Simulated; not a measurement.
# Single run: Rb2O

The input file (plane waves):

```yaml
crystal:
  lattice:
    - [0.0, 3.366462, 3.366462]
    - [3.366462, 0.0, 3.366462]
    - [3.366462, 3.366462, 0.0]
  atoms:
    - { symbol: Rb, position: [0.25, 0.25, 0.25] }
    - { symbol: Rb, position: [0.75, 0.75, 0.75] }
    - { symbol: O, position: [0.0, 0.0, 0.0] }
  symmetry: { tolerance: 0.0003 }
kpoints:
  mp_grid: { grid: [5, 5, 5], shift: [0, 0, 0] }
magnetization:
  spin_polarized: false
scf:
  occupations: { method: cold, width: 0.0686 }
hamiltonian:
  pseudopotentials: { kind: paw }
  xc: pbe
  dispersion: d3bj
basis:
  ecutwfc: 420
output:
  forces: true
  stress: true
  eigenvalues: true
```

Run with:

```bash
dft run input.yaml --threads 1 --pin off --max-ram 2560MiB --backend cpu --events-out ev --progress --plain --runs-dir out
```

Origin of the cell: a known structure type with other elements, at an estimated volume, so it need not be a known compound.

Output (shortened):

```
Pseudopotentials: kind: paw
Pseudopotential: Rb, paw, valence charge 9, recommended cutoff 420 eV (normal), Rb.paw
Pseudopotential: O, paw, valence charge 6, recommended cutoff 420 eV (normal), O.paw
Functional definition: PBE
  exchange = pbe_x(kappa = kappa, mu = beta*pi^2/3)
  correlation = pbe_c(beta = beta)
Crystal: 3 atoms, lattice volume = 76.305 Å³
Basis set: ecut = 420 eV, 1459 PW (Γ), exchange–correlation on 64×64×64 points (8 copies of the dense FFT grid, shifted against one another)
Bands: 16, of which v1, the nominal top of the filled ones, is band 12 counted from 1 (11 counted from 0)
Symmetry: 48 space group operations
Space group: Fm-3m (ITA 225), of the structure as read, at distance tolerance 1.3e-3 Å
k-points: 10 of 125
[… 4 lines left out …]
Initial density: superposition of atomic densities (neutral atoms: chi_scale 0, normalization atom), corrected by the library's trained network
Functional: x = pbe(κ = 0.804, μ = 0.219515), c = pbe(β = 0.066725)
SCF iter   1: F=—  HF=-7102.944657 eV  Δρ=1.43e-3  dr2=1.85e-3
SCF iter   2: F=—  HF=-7102.945794 eV  S|Δr|=    0.00e0  Δρ=2.08e-3  dr2=3.13e-3
SCF iter   3: F=—  HF=-7102.945304 eV  S|Δr|=    0.00e0  Δρ=2.87e-4  dr2=7.49e-5
SCF iter   4: F=—  HF=-7102.945411 eV  S|Δr|=    0.00e0  Δρ=7.16e-5  dr2=4.46e-6
SCF iter   5: F=—  HF=-7102.945416 eV  S|Δr|=    0.00e0  Δρ=1.96e-5  dr2=3.93e-7
SCF iter   6: F=-7102.945418 eV  HF=-7102.945418 eV  S|Δr|=    0.00e0  Δρ=4.49e-6  dr2=2.61e-8
SCF 1 converged in 6 iterations: F = -7102.945418 eV  dr2 = 2.61e-8
SCF converged after 6 iterations
Stability not checked: this state was not tested for a lower state beside it, because cold or Methfessel-Paxton smearing, or corrected tetrahedra, fill the levels in a way that the test cannot read (fill_not_monotonic; […]
Free energy (F): -7102.945418 eV
Harris-Foulkes:  -7102.945418 eV  (|F-HF|=3.15e-8)
Internal energy: -7102.945418 eV  (E = F + TS)
E sigma→0 (E₀):  -7102.945418 eV
Fermi energy:    6.771975 eV
--- Per-component energies (eV) ---
  E_band       = -122.508450
  E_kinetic    = 561.717295
  E_local      = -1367.231409  (includes V_loc(G=0)·N_el)
  E_nonlocal   = 394.458553
  E_hartree    = 384.246473
  E_xc         = -337.597438
  E_vxc        = -371.492530  (∫ρ·V_xc dr)
  E_paw        = -5393.160148  (= ΣΔE_a)
  E_vpaw       = -108.450809  (= ΣTr[D̂ρ^β])
  E_aug_tail   = 0.002362  (compensation charges beyond the density's cutoff)
  E_ewald      = -1344.763689
  E_disp       = -0.617416  (pairwise vdW)
  E_smearing   = 0.000000  (= −TS)
  Σ components = -7102.945418   (vs F -7102.945418, Δ=0.00e0)
--- Forces (eV/Å), atoms counted from 1 ---
  atom   1  Rb     0.000000    -0.000000    -0.000000
  atom   2  Rb     0.000000    -0.000000    -0.000000
  atom   3  O     -0.000000    -0.000000     0.000000
  max |Σ_I F_I| component: 7.40e-17 eV/Å
--- Stress (GPa, compression-positive) ---
        0.300457      -0.000000       0.000000
       -0.000000       0.300457      -0.000000
        0.000000       0.000000       0.300457
  P = ⅓ Tr σ = 0.3005 GPa (3.005 kbar)
```

It ran for 1 s on 1 thread of Intel(R) Xeon(R) Platinum 8559C (Emerald Rapids), with other jobs on the host, peak memory 0.42 GiB, from the program's own first density.
